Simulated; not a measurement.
**What settings do to one calculation: C started on a S site in 1T monolayer PtS2, 12 atoms, charge 0**

unnamed code (PAW, plane waves), atoms fixed. The base input:

```yaml
crystal:
  lattice:
    - [7.071762, 0.000000, 0.000000]
    - [-3.535880, 6.124326, 0.000000]
    - [0.000000, 0.000000, 18.000000]
  atoms:
    - { symbol: Pt, position: [0.980541, 0.991615, 0.500436] }
    - { symbol: Pt, position: [0.010937, 0.485539, 0.494169] }
    - { symbol: Pt, position: [0.495398, 0.990361, 0.496365] }
    - { symbol: Pt, position: [0.507698, 0.521153, 0.502495] }
    - { symbol: C, position: [0.181126, 0.320839, 0.573594] }
    - { symbol: S, position: [0.152084, 0.827198, 0.572940] }
    - { symbol: S, position: [0.666005, 0.343128, 0.572194] }
    - { symbol: S, position: [0.650065, 0.843652, 0.556772] }
    - { symbol: S, position: [0.317848, 0.138921, 0.435357] }
    - { symbol: S, position: [0.333543, 0.662979, 0.442472] }
    - { symbol: S, position: [0.867874, 0.190876, 0.433795] }
    - { symbol: S, position: [0.845134, 0.671049, 0.429528] }
kpoints:
  mp_grid: { grid: [2, 2, 1] }
hamiltonian:
  xc: pbesol
scf:
  occupations: { method: fermi_dirac, width: 0.01 }
output:
  forces: true
  eigenvalues: true
  stress: true
  populations: true
```

Command:

```sh
dft run in.yaml --threads 7 --pin off --max-ram 13300MiB --runs-dir r --events-out ev --progress --plain
```

It converged in 15 iterations and 4.3 s of wall time on 7 threads of a Neoverse-V2 processor, on a host shared with other runs; peak host memory 1.6 GiB; largest force component 4.50 eV/Å, pressure 0.91 GPa. The cutoff was the default, 420 eV. The base isn't a converged reference: it has few k points, and its atoms are unrelaxed. Each run below changes the keys shown and caps the iterations.

| run | changed | ending | iterations | free energy less the base (meV per atom) | rms change of forces (eV/Å) | change of pressure (GPa) | wall time (s, shared host) |
| --- | --- | --- | --- | --- | --- | --- | --- |
| 1 | xc_grid 3 (2 is the default), max_iter 70 | converged | 16 | 0.0 | 0.000 | 0.00 | 4.3 CPU |
| 2 | ecutwfc 350 eV, dispersion d4, max_iter 60 | converged | 15 | other zero | 0.021 | -0.24 | 2.9 CPU |
| 3 | occupations gaussian, max_iter 50 | converged | 18 | 0.3 | 0.029 | 0.00 | 4.1 CPU |
| 4 | mixing algorithm anderson, max_iter 80 | converged | 17 | 0.0 | 0.000 | 0.00 | 4.1 CPU |
| 5 | mixing beta 0.6, n_extra_bands 60, max_iter 2 | not converged | – | – | – | – | – |
| 6 | ecutwfc 180 eV, max_iter 90 | converged | 14 | 7408.0 | 0.880 | 0.46 | 1.1 CPU |

«Other zero»: another functional, charge or dispersion term moves the zero of energy, so the difference says nothing of accuracy.

Which changes leave the result alone, and which of the same physical model moves the forces most?

The forces move by under 0.002 eV/Å in runs 1, 4. Run 6 (ecutwfc 180 eV, max_iter 90) moves them most among the runs with the same functional, charge and dispersion term, by 0.880 eV/Å.

Why did some runs give no result?

- run 5: did not converge after 2 iterations: dr2 = 7.22e0 (threshold 1.00e-7), under the density mixer `msr1`, which `scf.mixing.algorithm: auto` chose by the deck's other keys (type `scf.mixing.algorithm: msr1` to keep it);
